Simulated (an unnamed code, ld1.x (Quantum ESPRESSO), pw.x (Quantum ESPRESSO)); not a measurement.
## What a changed setting does to a pw.x run (diamond Sm)

Potential: ultrasoft, ld1.x (Quantum ESPRESSO) 7.5, PBEsol; core [Kr] 4d10, reference 4f6 5s2 5p6 5d0 6s1.5 6p0.5; waves: 5s (bound): rcut 2.55, rcutus 2.85 bohr; 6s (bound): rcut 2.55, rcutus 2.85 bohr; 5p (bound): rcut 2.25, rcutus 2.45 bohr; 6p (bound): rcut 2.25, rcutus 2.45 bohr; 5d (bound, empty): rcut 2.15, rcutus 2.65 bohr; 5d channel at 0.2 Ry: rcut 2.15, rcutus 2.65 bohr; 4f (bound): rcut 1.15, rcutus 1.45 bohr; 4f channel at 0.5 Ry: rcut 1.15, rcutus 1.45 bohr; local part: all-electron potential smoothed inside 1.45 bohr (lloc = -2); core correction: Bessel-smoothed model core inside 1.05 bohr; augmentation: PSQ, radius 1.10 bohr.

The reference run (k-mesh 9³, cutoffs 135/900 Ry, Fermi–Dirac 0.01 Ry, mixing_beta 0.4, conv_thr 1e-9, no spin) gives 1.13 GPa at 20.043 Å³/atom, where all-electron LAPW gives -0.01 GPa. This run, with its own iteration cap, changes smearing to fermi, a wrong or extreme entry chosen on purpose.

```
&control
  calculation='scf', prefix='x', pseudo_dir='./', outdir='./tmp', tstress=.true., disk_io='none'
/
&system
  ibrav=0, nat=2, ntyp=1, ecutwfc=135, ecutrho=900, nbnd=26,
  occupations='smearing', smearing='fermi', degauss=0.01
/
&electrons
  conv_thr=1e-09, mixing_beta=0.4, electron_maxstep=70
/
ATOMIC_SPECIES
Sm 1.0 Sm.UPF
CELL_PARAMETERS angstrom
  0.00000000 2.71636156 2.71636156
  2.71636156 0.00000000 2.71636156
  2.71636156 2.71636156 0.00000000
ATOMIC_POSITIONS crystal
Sm 0.0000 0.0000 0.0000
Sm 0.2500 0.2500 0.2500
K_POINTS automatic
9 9 9 0 0 0
```

```bash
pw.x < Sm.scf.in > Sm.scf.out
```

Q: How does the run end?

A: It stops with "set_occupations: smearing fermi unknown".

```
Error in routine  set_occupations (1):
      smearing fermi unknown
```

Timing: one of the runs behind this took 2.4 s (wall time) on one thread of Arm Neoverse V1. The host was shared with other jobs.
